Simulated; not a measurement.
## What DFT gives for KSc

```
Sc K
1.0
    -0.04548    3.00489    3.03221
     3.01611   -0.06230    3.04903
     2.91675    2.92234    0.03706
Sc K
1 1
Direct
  0.99333 0.00110 0.02652
  0.49026 0.49634 0.51202
```

Method: r2SCAN, no spin polarisation; PAW, plane waves to 500 eV, 5×5×5 Γ-centred mesh, tetrahedron occupations, atoms fixed.

Question: Is the cell too large or too small?

Answer: The pressure is 7.6 GPa (compression positive), so with the atoms held at these fractions the cell would first expand. The principal stresses 6.9, 7.4, 8.6 GPa differ, so its shape would change too.

Question: Which atom feels the largest force, and which way?

Answer: The largest is on K2 (and as large on other atoms): 0.07 eV/Å, components (0.05, 0.04, 0.02). It makes 133° with the line to a nearest neighbour, Sc1 at 2.94 Å.

Question: What do density and ELF say about some of the short contacts?

Answer: Sc–K at 2.94 Å: least valence density 0.08 e/Å³ and ELF 0.02 there. Both are smooth PAW fields, read partly inside the augmentation spheres.

Question: Metal or insulator?

Answer: It is a metal, with about 0.37 states/eV a cell as the mean within 0.25 eV of the Fermi level, mostly Sc d (73 %).

Question: Which element gives electrons and which takes them?

Answer: Bader charges in e: K +0.31, Sc -0.31. In the mean K gives up most and Sc takes most.

Origin: a known structure type with other elements, at an estimated volume, so it need not be a known compound. Caveats: empty levels are not fully converged; the k mesh is coarse if the cell is a metal; forces and stress under tetrahedra may miss the slope of the energy.

Time and hardware: the run behind this (2 atoms in its input) needed 19 s (wall time) on one thread (processor not recorded). The program was a development build.
